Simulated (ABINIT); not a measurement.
PrN:

```
Pr N
1.0
     0.00000    2.78615    2.78615
     2.78615    0.00000    2.78615
     2.78615    2.78615    0.00000
Pr N
1 1
Direct
  0.00000 0.00000 0.00000
  0.25000 0.25000 0.25000
```

The cell comes from a database or a generator and needn't be the stable form of this composition.

Base run:

- Program: ABINIT 10.8.3 (patched build)
- Functional: LDA
- Potentials or basis: JTH PAW LDA v2.0
- Cutoff: 680 eV
- k mesh: 6 × 6 × 6
- Occupations: gaussian, width 0.05 eV
- Spin: collinear spin, ferromagnetic start
- Starting moments: [2.0, 0.0] μB
- Hubbard terms: Pr f U = 7 eV, J = 0.9 eV

Its results: band gap on the k mesh none (metal or under the smearing width); net moment 0.64 μB per cell; site moments Pr +0.69; N -0.01 μB.

**Question.** The run is repeated on the same cell with these changes: hubbard terms from Pr f U = 7 eV, J = 0.9 eV to Pr f U = 7 eV. What comes out?

**Answer.** Band gap on the k mesh none (metal or under the smearing width); net moment 1.99 μB per cell; site moments Pr +1.88; N -0.05 μB.

Caveats: the magnetic or orbital state may not be the lowest; spin-orbit coupling is left out, which moves the levels of the heavy elements.

Wall-clock times with 2 atoms in the input: LDA+U single point, 2.4 min; LDA+U band structure, 3.6 min. They ran on one thread of Arm Neoverse V1. Launch command: `abinit run.abi > log 2>&1`. Each time covers all that its run computed. The hosts were shared with other jobs.
